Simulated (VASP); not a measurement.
Wanted: the native input for a VASP 6.6.1 run.

```yaml
Task: relaxation of the atoms
Functional: PBE
Dispersion: D3(BJ)
Potentials_or_basis: VASP PAW PBE potentials, release 64 (N)
Cutoff: 520 eV
k_mesh: 1 × 1 × 1
Occupations: gaussian, width 0.02 eV
Spin: no spin polarisation
Further_INCAR_settings: ALGO = Fast; EDIFF = 1e-07; ISYM = 0; IBRION = 2; EDIFFG = -0.005; NSW = 90
```

The structure of N2 lies in POSCAR:

```
N
1.0
   10.0000000000      0.0000000000      0.0000000000
    0.0000000000     10.5000000000      0.0000000000
    0.0000000000      0.0000000000     11.0000000000
N
2
Direct
    0.5000000000      0.5000000000      0.4500000000
    0.5000000000      0.5000000000      0.5500000000
```

These files were run (other wordings do the same):

INCAR

```
SYSTEM = N
  PREC = Accurate
  ENCUT = 520
  EDIFF = 1E-7
  ISMEAR = 0
  SIGMA = 0.02
  LREAL = .FALSE.
  LASPH = .TRUE.
  NELM = 100
  ALGO = Fast
  ISIF = 2
  LWAVE = .FALSE.
  LCHARG = .FALSE.
  GGA = PE
  IVDW = 12
  IBRION = 2
  NSW = 90
  EDIFFG = -0.005
  ISYM = 0
```

KPOINTS

```
regular mesh
0
G
  1 1 1
  0 0 0
```

Potentials or basis: VASP PAW PBE potentials, release 64 (N).

Launch:

```sh
$ cat potpaw_PBE.64/N/POTCAR > POTCAR
$ mpirun -np 1 vasp_std > vasp.out
```

It gave:

The energy gained by relaxing is 6.8 meV/atom, the ionic steps are 11 and the gap between the frontier levels is 8.07 eV. The dispersion energy per atom is -0.006 eV.

Caveat: the standard files for N, O and F lose accuracy on very short bonds.

It took 3.6 min on 1 thread of Intel(R) Xeon(R) 6975P-C (Granite Rapids), with other jobs on the host, peak memory 1 GiB.
